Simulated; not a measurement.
Level of theory: DFT PBE, scalar-relativistic, plane waves, PAW. Settings: cutoff 420 eV, Γ-centred meshes spaced at most about 0.3 Å⁻¹, and about 0.25 Å⁻¹ or finer for metals (2π included), Gaussian smearing. No spin polarisation.

All energies are static (0 K, no zero-point motion).

Problem. Order these relaxed structures of Sc2GeTe5 by energy, lowest first, with the energy over the lowest of them.
A. Space group Pbam (No. 55), orthorhombic, a = 8.041 Å, b = 12.671 Å, c = 4.264 Å. Around Sc lie 8 Te at 3.06–3.23 Å; Ge is surrounded by 6 Te at 2.83–2.91 Å; around Te on a site of symmetry m lie 1 Ge at 2.91 Å and 4 Sc at 3.12–3.20 Å; Te on a second site of symmetry m has 2 Ge at 2.83 Å, 2 Te at 3.15 Å and 2 Sc at 3.16–3.23 Å; 1 more site not described.
B. Space group P-3m1 (No. 164), trigonal, a = 4.031 Å, c = 18.353 Å. Sc has 3 Te at 2.83 Å and 3 Te at 3.03 Å; around Ge lie 6 Te at 2.87 Å; Te on a site of symmetry 3m has 3 Ge at 2.87 Å; Te on a second site of symmetry 3m has 3 Sc at 2.83 Å; 1 more site not described.

Solution. B (0 meV/atom), A (95 meV/atom). Counting Te atoms around Ge and Sc (those within 1.25 times the shortest such distance or 1.15 times the sum of covalent radii, 1.27 where that leaves under three): B has Sc 6, Ge 6; A has Sc 8, Ge 6. Both come from invented guesses.

No dispersion correction is applied, so the spacing and binding between layers, chains or molecules are poorly described (P-3m1), and this can change margins and order among such cells. These runs have no spin–orbit coupling, which can matter for Te. Cells relaxed within their symmetry can be saddle points. Some candidate types were left out of the draw beforehand, so a known form may be missing.
